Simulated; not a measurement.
The calculation used DFT PBE, scalar-relativistic, plane waves, PAW. Settings: cutoff 420 eV, Γ-centred meshes spaced at most about 0.3 Å⁻¹, and about 0.25 Å⁻¹ or finer for metals (2π included), Gaussian smearing. No spin polarisation.

All energies are static (0 K, no zero-point motion).

Compare these two cells of Ta₂P₃Au, each relaxed at this level.

A.

Space group P-4m2 (No. 115). a = 3.491 Å, b = 3.491 Å, c = 7.920 Å, α = 90.00°, β = 90.00°, γ = 90.00°
```json
{"atom": "Ta", "site": "2g", "symmetry": "2mm.", "x": "0.0000", "y": "0.5000", "z": "0.7202"}
{"atom": "P", "site": "1b", "symmetry": "-4m2", "x": "0.5000", "y": "0.5000", "z": "0.0000"}
{"atom": "P", "site": "2g", "symmetry": "2mm.", "x": "0.0000", "y": "0.5000", "z": "0.3944"}
{"atom": "Au", "site": "1a", "symmetry": "-4m2", "x": "0.0000", "y": "0.0000", "z": "0.0000"}
```

B.

Space group P4mm (No. 99). a = 3.537 Å, b = 3.537 Å, c = 7.710 Å, α = 90.00°, β = 90.00°, γ = 90.00°
```
atom  site  symmetry       x       y       z
  Ta    1b       4mm  0.5000  0.5000  0.2409
  Ta    1a       4mm  0.0000  0.0000  0.7617
   P    2c      2mm.  0.5000  0.0000  0.9988
   P    1a       4mm  0.0000  0.0000  0.3892
  Au    1b       4mm  0.5000  0.5000  0.6106
```

Question: Which form is favoured at zero pressure, and by what margin per atom?

Answer: A is lower, by 135 meV/atom. A has space group P-4m2 (No. 115), 16.1 Å³/atom and no gap on its mesh; B has space group P4mm (No. 99), 16.1 Å³/atom and no gap. Counting P atoms around Au and Ta (those within 1.25 times the shortest such distance or 1.15 times the sum of covalent radii, 1.27 where that leaves under three; a plus sign parts nearer from farther groups; the shortest distance is added where it exceeds 1.18 times the sum of covalent radii; a slash parts the counts of unlike sites), A has Ta 7, Au 4 and B has Ta 4+1/8, Au 4+4 from 3.0 Å. In A, Ta is surrounded by 5 P at 2.58–2.63 Å, 2 Au at 2.82 Å and 2 P at 2.82 Å; P on a site of symmetry -4m2 has 4 Au at 2.47 Å and 4 Ta at 2.82 Å; around Au lie 4 P at 2.47 Å and 4 Ta at 2.82 Å; 1 more site not described. In B, around Ta on its first site lie 4 P at 2.57 Å, 4 P at 2.75 Å and 1 Au at 2.85 Å; around P on a site of symmetry 2mm lie 4 P at 2.50 Å and 4 Ta at 2.54–2.57 Å; around Au lie 5 Ta at 2.76–2.85 Å, 4 P at 3.03 Å and 4 P at 3.48 Å; 2 more sites not described. Both come from invented guesses.

These runs have no spin–orbit coupling, which can matter for Au and Ta. Cells relaxed within their symmetry can be saddle points.
